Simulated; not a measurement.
## Levels of theory for In4AsN3 (ordering on zincblende)

All numbers come from an electronic-structure code. The cell comes from a prototype generator: it can be a known phase or a hypothetical one. No magnetic order is allowed.

In4AsN3 as one 8-atom ordering (Amm2) on the zincblende lattice, relaxed with r2SCAN. It is orthorhombic, Amm2 (No. 38); a = 3.680 Å, b = 7.539 Å, c = 10.634 Å in the conventional setting, 18.44 Å³ an atom. N has 4 In at 2.22–2.27 Å; N has 4 In at 2.16–2.30 Å; As has 4 In at 2.50 Å; In has 4 N at 2.27–2.30 Å; In has 3 N at 2.21–2.22 Å and 1 As at 2.50 Å; In has 2 N at 2.16 Å and 2 As at 2.50 Å.

```
N As In
1.0
     3.67954    0.00000    0.00000
     0.00000    3.76936    5.31701
     0.00000   -3.76936    5.31701
N As In
3 1 4
Direct
  0.00000 0.00000 0.00000
  0.50000 0.99842 0.50087
  0.50000 0.50087 0.99842
  0.00000 0.50607 0.50607
  0.50000 0.87532 0.87532
  0.00000 0.91294 0.35941
  0.00000 0.35941 0.91294
  0.50000 0.34696 0.34696
```

Relaxed lattice by functional, symmetry kept:
```json
{"functional": "PBE", "k mesh": "6×4×4", "a (Å)": "3.699", "b (Å)": "7.619", "c (Å)": "10.817", "volume (Å³/atom)": "19.05"}
{"functional": "r2SCAN", "k mesh": "6×4×4", "a (Å)": "3.680", "b (Å)": "7.539", "c (Å)": "10.634", "volume (Å³/atom)": "18.44"}
```

Gaps on the r2SCAN cell, each the least over its mesh and the special points:

| level | k mesh | gap (eV) | kind | edges | least direct gap (eV) |
| --- | --- | --- | --- | --- | --- |
| PBE | 8×4×4 | none (overlap 0.45) | – | – | – |
| PBE+SOC | 8×4×4 | none (overlap 0.45) | – | – | – |
| r2SCAN | 8×4×4 | none (overlap 0.39) | – | – | – |
| HSE06 | 4×2×2 | none (overlap 0.28) | – | – | – |

All runs use a smearing of 0.02 eV.
Wave cutoffs: 420 eV, 500 eV (r2SCAN).
Points off the special ones are mesh points or PBE's searched band edges, reused at the other levels.

HSE06 gives no gap: the lowest nominally empty band dips 0.28 eV below the top of the last filled one (its bottom at Γ–Z (0.25 of the way from Γ), the top at Σ₀–Γ (0.40 of the way from Σ₀)), so the cell is a metal or semimetal at this level. (Only one starting filling was tried, which a hybrid may keep.) With PBE+SOC the bands overlap by 0.45 eV (counted from 1, band 82 peaks at Σ₀–Γ (0.40 of the way from Σ₀) and band 83 bottoms out at Γ–Z (0.25 of the way from Γ)): no gap.

No level opens a gap.

Only the levels marked +SOC include spin-orbit coupling.

The meshes of the hybrids are coarse, so their gaps aren't converged to the digits shown.

Timing: 6 timed runs behind this (inputs of 8 atoms) took 23 to 73 s of wall time each (median 44 s), on 2 threads of AMD EPYC 7R13 (Zen 3), plus one NVIDIA H100 GPU for 2 of the runs. For example: PBE band structure, 24 s on 2 threads; r2SCAN single point, 26 s on 2 threads; PBE relaxation, 62 s on 2 threads; HSE06 single point, 69 s on one NVIDIA H100 GPU, with 2 threads; r2SCAN relaxation, 73 s on 2 threads. Launch command of the longest: `dft run input.yaml --threads 2 --pin off --max-ram 20275MiB --backend cpu --events-out ev --progress --plain --runs-dir out`. The times give a sense of scale, and aren't a controlled comparison. The hosts were shared, and the program was a development build.
